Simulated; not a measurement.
The elements of this relaxed trial crystal are hidden behind letters.

```
lattice vectors (Å)
   3.3744    0.0000    0.0000
  -1.6872    2.9223    0.0000
   0.0000    0.0000   16.7059
fractional positions
X 0.3333 0.6667 0.9952
X 0.3333 0.6667 0.3402
X 0.6667 0.3333 0.4952
X 0.6667 0.3333 0.8402
Z 0.3333 0.6667 0.6704
Z 0.6667 0.3333 0.1704
Q 0.3333 0.6667 0.1131
Q 0.3333 0.6667 0.4592
Q 0.3333 0.6667 0.8039
Q 0.6667 0.3333 0.3039
Q 0.6667 0.3333 0.6131
Q 0.6667 0.3333 0.9592
```

Computed with DFT PBE, scalar-relativistic, plane waves, PAW. Plane waves to 420 eV, a 12×12×2 mesh through Γ for the 12-atom cell and 0.01 eV Gaussian smearing; no spin polarisation.

| Property | Result |
| --- | --- |
| Space group | P6_3mc (No. 186) |
| Conventional cell | a = 3.374 Å, c = 16.706 Å |
| Volume per atom | 13.73 Å³ |
| Density | 5.87 g/cm³ |
| Energy over the elements | −1.245 eV/atom |
| Gap on the 12×12×2 mesh of the 12-atom cell | 0.16 eV |

Energies are uncorrected and count from the elements' standard states at the same level.

Q: X is a d-block element of period 4, Z is a d-block element of period 5 and Q is a p-block element of period 2. Which elements are they?

A: X = Zn, Z = Cd, Q = O, so the formula is Zn2CdO3. Density times volume gives a mean mass of 5.87 × 13.73/1.6605 = 48.5 u per atom, and this set has 48.5 u. Around Zn on its first site lie 4 O at 1.97–2.04 Å; around Cd lie 4 O at 2.17–2.23 Å; around O on its first site lie 1 Zn at 1.97 Å and 3 Cd at 2.17 Å; 3 more sites not described. Other sets within the hints have nearly the same mass, so mass alone doesn't settle it; this one was computed.

Kohn–Sham gaps at this level usually fall short of measured ones. A structure relaxed within its symmetry needn't be a true minimum. Another cell of Zn2CdO3 relaxed alike, in I-4m2, lies 14 meV/atom lower, so this cell isn't the stable form at this level.

Wall time of the runs, where recorded: PBE single point (2 runs, 12 atoms), 6.2 to 34 s each; PBE cell relaxation (3 runs, 6 to 12 atoms), 49 s to 5.5 min each. They ran on one thread of Arm Neoverse V2. Launch command: `dft run input.yaml --threads 1 --pin off --max-ram 2560MiB --backend cpu --events-out ev --progress --plain --runs-dir out`. Each time covers all that its run computed. The hosts were shared with other jobs. The program was a development build.
